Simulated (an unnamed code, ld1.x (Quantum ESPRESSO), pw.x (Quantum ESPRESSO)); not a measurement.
What a changed setting does to a pw.x run (sc Te)

Potential: norm-conserving Troullier–Martins (Kleinman–Bylander form), ld1.x (Quantum ESPRESSO) 7.5, PBE; core [Kr] 4d10, reference 5s1.75 5p4.25; waves: 5s (bound): rc 1.50 bohr; 5d channel at -0.05 Ry: rc 2.60 bohr; 5p (bound): rc 2.40 bohr; local part: the p channel; core correction: none.

The reference run (k-mesh 10³, cutoffs 135/540 Ry, Fermi–Dirac 0.01 Ry, mixing_beta 0.4, conv_thr 1e-9, no spin) gives -0.26 GPa at 32.928 Å³/atom, where all-electron LAPW gives -0.11 GPa. This run, with its own iteration cap, changes ecutwfc (ecutrho with it) to 8, a wrong or extreme entry chosen on purpose.

```
&control
  calculation='scf', prefix='x', pseudo_dir='./', outdir='./tmp', tstress=.true., disk_io='none'
/
&system
  ibrav=0, nat=1, ntyp=1, ecutwfc=8, ecutrho=32, nbnd=10,
  occupations='smearing', smearing='fd', degauss=0.01
/
&electrons
  conv_thr=1e-09, mixing_beta=0.4, electron_maxstep=70
/
ATOMIC_SPECIES
Te 1.0 Te.UPF
CELL_PARAMETERS angstrom
  3.20519988 0.00000000 0.00000000
  0.00000000 3.20519988 0.00000000
  0.00000000 0.00000000 3.20519988
ATOMIC_POSITIONS crystal
Te 0.0000 0.0000 0.0000
K_POINTS automatic
10 10 10 0 0 0
```

```bash
pw.x < Te.scf.in > Te.scf.out
```

Task: How does the run end?

Result: It converges in 6 iterations; the free energy moves by +2.31 eV/atom and the pressure by -9.53 GPa. The result is not a property of the crystal.

```
Message from routine setup:
     using ibrav=0 with symmetry is DISCOURAGED, use correct ibrav instead
     lattice parameter (alat)  =       6.0569  a.u.
     unit-cell volume          =     222.2092 (a.u.)^3
     number of electrons       =         6.00
     number of Kohn-Sham states=           10
     kinetic-energy cutoff     =       8.0000  Ry
     charge density cutoff     =      32.0000  Ry
     scf convergence threshold =      1.0E-09
     Exchange-correlation= PBE
     number of k points=    56  Fermi-Dirac smearing, width (Ry)=  0.0100
     iteration #  1     ecut=     8.00 Ry     beta= 0.40
     total energy              =     -16.18219908 Ry
     estimated scf accuracy    <       0.00492197 Ry
     iteration #  2     ecut=     8.00 Ry     beta= 0.40
     total energy              =     -16.18580398 Ry
     estimated scf accuracy    <       0.00183284 Ry
     iteration #  3     ecut=     8.00 Ry     beta= 0.40
     total energy              =     -16.18586336 Ry
     estimated scf accuracy    <       0.00000948 Ry
     iteration #  4     ecut=     8.00 Ry     beta= 0.40
     total energy              =     -16.18586426 Ry
     estimated scf accuracy    <       0.00000089 Ry
     iteration #  5     ecut=     8.00 Ry     beta= 0.40
     total energy              =     -16.18586442 Ry
     estimated scf accuracy    <       0.00000007 Ry
     iteration #  6     ecut=     8.00 Ry     beta= 0.40
     the Fermi energy is     6.6361 ev
!    total energy              =     -16.18586442 Ry
     estimated scf accuracy    <          6.4E-10 Ry
     smearing contrib. (-TS)   =      -0.00256853 Ry
     The total energy is F=E-TS. E is the sum of the following terms:
     one-electron contribution =       3.34821961 Ry
     hartree contribution      =       0.86000653 Ry
     xc contribution           =      -3.52780182 Ry
     ewald contribution        =     -16.86372022 Ry
     convergence has been achieved in   6 iterations
          total   stress  (Ry/bohr**3)                   (kbar)     P=      -97.90
     Message from routine punch:
     Nothing written, as per user request (disk_io='none')
```

The run took about 0.4 s on one core of a shared host (Neoverse-V2, 32 threads, 247 GiB, load 20).
